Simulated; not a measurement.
Input

```yaml
crystal:
  lattice:
    - [4.6655271249, 0.0, 0.0]
    - [-2.3327635625, 4.0404650122, 0.0]
    - [0.0, 0.0, 2.769662902]
  atoms:
    - { symbol: Pd, position: [0.0, 1.0, 1.0] }
    - { symbol: Pd, position: [0.3333333333, 0.6666666667, 0.5] }
    - { symbol: Pd, position: [0.6666666667, 0.3333333333, 0.5] }
hamiltonian:
  xc: blyp
  pseudopotentials:
    kind: paw
    paw:
      Pd: "pseudopotentials/Pd.paw"
basis:
  ecutwfc: 420
  fft_grid_basis: typed
kpoints:
  mp_grid: { grid: [9, 9, 13], shift: [0, 0, 0] }
magnetization:
  spin_polarized: false
scf:
  occupations: { method: fermi_dirac, width: 0.1 }
  lower_state_search: "off"
output:
  stress: true
  write_density: true
  write_potential: true
  elf: true
  volumetric_format: npy
```

Terminal output

```
Engine: dft, aarch64-unknown-linux-gnu
Pseudopotentials: kind: paw
Pseudopotential: Pd, paw, valence charge 18, recommended cutoff 420 eV (normal) 
Functional definition: BLYP
  parameter beta = 0.0042
  parameter a = 0.04918
  parameter b = 0.132
  parameter c = 0.2533
  parameter d = 0.349
  exchange = b88_x(beta = beta)
  correlation = lyp_c(a = a, b = b, c = c, d = d)
Crystal: 3 atoms, lattice volume = 52.211 Å³
Basis set: ecut = 420 eV, 1023 PW (Γ), exchange–correlation on 64×64×40 points (8 copies of the dense FFT grid, shifted against one another)
Bands: 33, of which v1, the nominal top of the filled ones, is band 27 counted from 1 (26 counted from 0)
Symmetry: 24 space group operations
Space group: P6/mmm (ITA 191), of the structure as read, at distance tolerance 3.7e-5 Å
k-points: 84 of 1053
Non-local potential: Pd, projectors of the file, l = 0: 2, l = 1: 2, l = 2: 2, l = 3: 1
PAW form: soft (Blöchl's): semilocal exchange-correlation on the pseudo side does not see the compensation charge
PAW frozen core: Pd, regenerated for the run's functional, and the local potential with it (the file was generated under x = pbe(κ = 0.804, μ = 0.2195149727645171), c = pbe(β = 0.06672455060314922))
PAW one-centre angular grid: Pd, 590 points (default); XC on 64 Gauss nodes
Initial density: superposition of atomic densities (neutral atoms: chi_scale 0, normalization atom), corrected by the library's trained network
Initial wavefunctions: pseudopotential atomic-orbital guess
Functional: x = b88, c = lyp
SCF iter   1: F=—  HF=-20962.611011 eV  |F-HF|=—  |Δ(HF+E_count)|=         —  Δρ=1.26e-2  dr2=9.91e-2  ethr=1.77e-3  ⟨swp⟩=5.3  Hψ=10571  notcnv=0  defer=20
SCF iter   2: F=—  HF=-20962.598728 eV  |F-HF|=—  |Δ(HF+E_count)|=   1.23e-2  Δρ=5.80e-3  dr2=2.23e-2  ethr=1.84e-4  ⟨swp⟩=1.0  Hψ=3444  notcnv=0  defer=23
SCF iter   3: F=—  HF=-20962.596692 eV  |F-HF|=—  |Δ(HF+E_count)|=   2.04e-3  Δρ=1.50e-3  dr2=1.33e-3  ethr=4.12e-5  ⟨swp⟩=1.6  Hψ=3258  notcnv=0  defer=23
SCF iter   4: F=—  HF=-20962.596807 eV  |F-HF|=—  |Δ(HF+E_count)|=   1.14e-4  Δρ=2.81e-4  dr2=3.55e-5  ethr=2.47e-6  ⟨swp⟩=2.4  Hψ=3829  notcnv=0  defer=23
SCF iter   5: F=—  HF=-20962.596842 eV  |F-HF|=—  |Δ(HF+E_count)|=   3.50e-5  Δρ=7.58e-5  dr2=2.84e-6  ethr=6.58e-8  ⟨swp⟩=2.0  Hψ=3675  notcnv=0  defer=23
SCF iter   6: F=—  HF=-20962.596844 eV  |F-HF|=—  |Δ(HF+E_count)|=   1.60e-6  Δρ=2.53e-5  dr2=3.64e-7  ethr=5.25e-9  ⟨swp⟩=2.0  Hψ=3758  notcnv=0  defer=23
SCF iter   7: F=-20962.596844 eV  HF=-20962.596844 eV  |F-HF|=1.95e-9  |Δ(HF+E_count)|=   1.10e-7  Δρ=6.37e-6  dr2=2.01e-8  ethr=1.85e-10  ⟨swp⟩=9.4  Hψ=16436  notcnv=0
SCF 1 converged in 7 iterations: F = -20962.596844 eV  dr2 = 2.01e-8
SCF converged after 7 iterations
Free energy (F): -20962.596844 eV
Harris-Foulkes:  -20962.596844 eV  (|F-HF|=1.95e-9)
Internal energy: -20962.397702 eV  (E = F + TS)
E sigma→0 (E₀):  -20962.497273 eV
Entropy (-TS):   -0.199142 eV (-66.381 meV/atom)
Fermi energy:    16.264950 eV
--- Per-component energies (eV) ---
  E_band       = -571.814090
  E_kinetic    = 1537.718542
  E_local      = -5967.530550  (includes V_loc(G=0)·N_el)
  E_nonlocal   = 648.992239
  E_hartree    = 2405.477385
  E_xc         = -494.876060
  E_vxc        = -619.420180  (∫ρ·V_xc dr)
  E_paw        = -11304.581238  (= ΣΔE_a)
  E_vpaw       = -982.535064  (= ΣTr[D̂ρ^β])
  E_aug_tail   = 0.000591  (compensation charges beyond the density's cutoff)
  E_ewald      = -7787.859093
  E_core_change = 0.260483  (= ΣΔE_core)
  E_smearing   = -0.199142  (= −TS)
  E_closure    = -0.000000  (closes the sum)
  Σ components = -20962.596844   (vs F -20962.596844, Δ=0.00e0)
--- Stress (GPa, compression-positive) ---
       -4.349788      -0.000000       0.000000
       -0.000000      -4.349788       0.000000
        0.000000       0.000000      -4.322058
  P = ⅓ Tr σ = -4.3405 GPa (-43.405 kbar)
--- Band table (eV; the first three rows and the last of 84) ---
  k-point 0: bands = ["-67.4376", "-67.4007", "-67.1998", "-33.2335", "-33.2335", "-33.0653", "-33.0653", "-33.0476", "-33.0103", "-32.8881", "-32.8673", "-32.8673", "10.4071", "12.1948", "13.3412", "13.6774", "13.7513", "13.7513", "13.8190", "13.8190", "14.4223", "14.4223", "14.9921", "14.9921", "15.1076", "15.1076", "16.3151", "16.3151", "23.1817", "23.1817", "23.2266", "23.2266", "23.3134"]
  k-point 1: bands = ["-67.4366", "-67.3998", "-67.1989", "-33.2324", "-33.2324", "-33.0635", "-33.0635", "-33.0592", "-33.0216", "-32.9000", "-32.8670", "-32.8670", "10.5435", "12.3123", "13.5015", "13.6842", "13.6842", "13.7489", "13.7489", "13.7933", "14.3265", "14.3265", "15.0888", "15.0888", "15.1080", "15.1080", "16.2642", "16.2642", "23.3497", "23.3521", "23.3521", "23.3585", "23.3585"]
  k-point 2: bands = ["-67.4339", "-67.3972", "-67.1963", "-33.2292", "-33.2292", "-33.0913", "-33.0585", "-33.0585", "-33.0528", "-32.9326", "-32.8664", "-32.8664", "10.9310", "12.6430", "13.4557", "13.4557", "13.5611", "13.5611", "13.9637", "14.1441", "14.2314", "14.2314", "15.0181", "15.0181", "15.3101", "15.3101", "16.1541", "16.1541", "23.4704", "23.7239", "23.7239", "23.7849", "23.8281"]
  k-point 83: bands = ["-67.4027", "-67.4027", "-67.1837", "-33.2470", "-33.2271", "-33.2271", "-33.1237", "-33.1237", "-33.0747", "-33.0138", "-32.8611", "-32.8611", "12.1566", "13.0820", "13.0820", "13.0975", "13.3983", "13.3983", "13.9924", "13.9924", "14.7995", "14.7995", "14.8835", "16.2425", "16.2587", "16.5398", "16.5398", "19.0949", "20.6691", "20.6691", "23.0776", "23.0776", "23.6270"]
```

Run time: the BLYP equation of state behind this (3 atoms in its input) took 4.7 s of wall time on 2 threads (processor not recorded). The program was a development build.
